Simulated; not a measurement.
The calculation used DFT PBE, scalar-relativistic, plane waves, PAW. Cutoff 420 eV, Γ-centred meshes of about 0.25 Å⁻¹ or finer for metals and 0.3 Å⁻¹ for insulators (2π included), Gaussian smearing. No spin polarisation.

These are static total energies at zero pressure.

Two relaxed structures of Ca3Zn3Pd2:

A. Space group P-6m2 (No. 187), hexagonal, a = 7.264 Å, c = 4.120 Å. Ca has 2 Pd at 2.93 Å, 4 Zn at 3.16 Å, 4 Ca at 3.61–3.65 Å and 2 Pd at 3.63 Å; Zn has 2 Pd at 2.60 Å, 2 Zn at 2.75 Å and 4 Ca at 3.16 Å; Pd on its first site is surrounded by 6 Ca at 2.93 Å; Pd on its second site has 6 Zn at 2.60 Å.

B. Space group Pmmm (No. 47), orthorhombic, a = 4.667 Å, b = 5.017 Å, c = 7.164 Å. Ca on its first site has 4 Zn at 3.09 Å, 4 Pd at 3.16 Å, 4 Ca at 3.43 Å and 2 Zn at 3.58 Å; Ca on its second site is surrounded by 4 Pd at 2.87 Å, 4 Zn at 2.95 Å, 4 Zn at 3.43 Å and 2 Ca at 3.58 Å; around Ca on its third site lie 4 Pd at 3.02 Å, 4 Zn at 3.23 Å and 6 Ca at 3.43–3.58 Å; Zn on a site of symmetry mm2 has 2 Zn at 2.80 Å, 6 Ca at 2.95–3.23 Å, 1 Zn at 3.11 Å and 4 Pd at 3.43 Å; Pd has 6 Ca at 2.87–3.16 Å, 2 Zn at 3.01 Å, 1 Pd at 3.34 Å and 4 Zn at 3.43 Å; 1 more site not described.

Problem. Which form is favoured at zero pressure, and by what margin per atom?

Solution. B is lower, by 49 meV/atom. A has space group P-6m2 (No. 187), 23.5 Å³/atom and no gap on its mesh; B has space group Pmmm (No. 47), 21.0 Å³/atom and no gap. Counting all near atoms (those within 1.25 times the shortest distance at each site; a plus sign parts nearer from farther groups; a slash parts the counts of unlike sites), A has Ca 6+6, Zn 4+4, Pd 6 and B has Ca 14/8+6, Zn 8+4/13, Pd 13. The denser one is the lower, and pressure would at first widen the difference. Both come from trial cells of a structure search, whose lowest cell (R32, 24.0 Å³/atom) lies 101 meV/atom below the lower of the two.

Trial moments fell under 0.15 μB along the way in P-6m2 and Pmmm; another start might hold them. Cells relaxed within their symmetry can be saddle points. Some candidate types were left out of the draw beforehand, so a known form may be missing.

Wall-clock times with 8 atoms in the input, where recorded: PBE single point (2 runs), 80 s to 1.7 min each; PBE cell relaxation (3 runs), 8.4 to 11 min each. They ran on one thread of Arm Neoverse N1. Launch command: `dft run input.yaml --threads 1 --pin off --max-ram 2560MiB --backend cpu --events-out ev --progress --plain --runs-dir out`. This isn't a like-for-like benchmark. The hosts were shared, and the program was a development build.
